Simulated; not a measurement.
Crystal: SnS.

```
Sn S
1.0
     1.85431   -2.65031    0.00000
     1.85431    2.65031    0.00000
     0.00000    0.00000    5.19418
Sn S
1 1
Cartesian
  0.0000 0.0000 0.0000
  1.8543 0.0000 2.5971
```

The cell was built by a generator and needn't be a form met in nature.

Base run:

| Item | Value |
| --- | --- |
| Program | unnamed code |
| Functional | revPBE |
| Potentials or basis | built-in PAW |
| Cutoff | 420 eV (not typed: the program's choice for these potentials) |
| k mesh | 9 × 9 × 5 |
| Occupations | fermi-dirac, width 0.05 eV |
| Spin | no spin polarisation |

Its results: band gap on the k mesh none (metal or under the smearing width); pressure -4.6 GPa.

The run is repeated on the same cell with these changes: functional from revPBE to RPBE. What comes out?

Band gap on the k mesh none (metal or under the smearing width); pressure -4.1 GPa.

Caveats: spin-orbit coupling is left out, which moves the levels of the heavy elements; the PAW data sets come from PBE, with cores solved anew for the run's functional, which leaves a small shift of forces and pressure.

Wall time of the runs with 2 atoms in the input: revPBE band structure, 1.9 s; RPBE band structure, 2.2 s. They ran on 2 threads of Intel Xeon 6975P-C (Granite Rapids). Each time covers all that its run computed. The hosts were shared, so the times are rough. The program was a development build.
